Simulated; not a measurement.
## Notes on GaSb

```
Ga Sb
1.0
    -0.11405    2.94447    3.05073
     2.96911   -0.12458    3.06126
     2.89982    2.88572   -0.05530
Ga Sb
1 1
Direct
  0.97670 0.02418 0.99424
  0.24325 0.25781 0.25002
```

Single point with r2SCAN, no spin polarisation. Cutoff 500 eV, PAW datasets, 5×5×5 Γ-centred k mesh, fermi-dirac filling (width 0.1 eV).

(1) Describe some of the short contacts.

(2) Is the cell too large or too small?

(3) Which atom feels the largest force, and which way?

(4) What is the character of the valence top and the conduction bottom?

(5) What is the band gap?

Origin: a cell with some sites substituted, so it need not be a known compound. Caveats: an odd or shifted mesh can miss the band edges, so this level's true gap may be smaller; no spin-orbit coupling, which can shift this gap by tenths of an eV; the gap is not wide against the smearing.

## Answers

(1) Ga–Sb at 2.55 Å: least valence density 0.48 e/Å³ and ELF 0.66 there, a shared, covalent-like contact. Both are smooth PAW fields, read partly inside the augmentation spheres.

(2) The pressure is 3.5 GPa (compression positive), so with the atoms held at these fractions the cell would first expand. The principal stresses -0.7, 2.9, 8.3 GPa differ, so its shape would change too.

(3) The largest is on Ga1 (and as large on other atoms): 0.72 eV/Å, components (-0.43, 0.35, -0.47). It makes 115° with the line to a nearest neighbour, Sb2 at 2.55 Å.

(4) Within 0.7 eV of the edges, the states project mainly on Sb p (71 %) and Ga p (26 %) below the gap and on Ga s (28 %), Ga p (26 %) and Sb p (25 %) above it.

(5) The gap on the k mesh is 0.25 eV; the mesh may miss the band edges, so the true gap of this level can be smaller.

Timing: the run behind this (2 atoms in its input) took 40 s (wall time) on 2 threads (processor not recorded). The program was a development build.
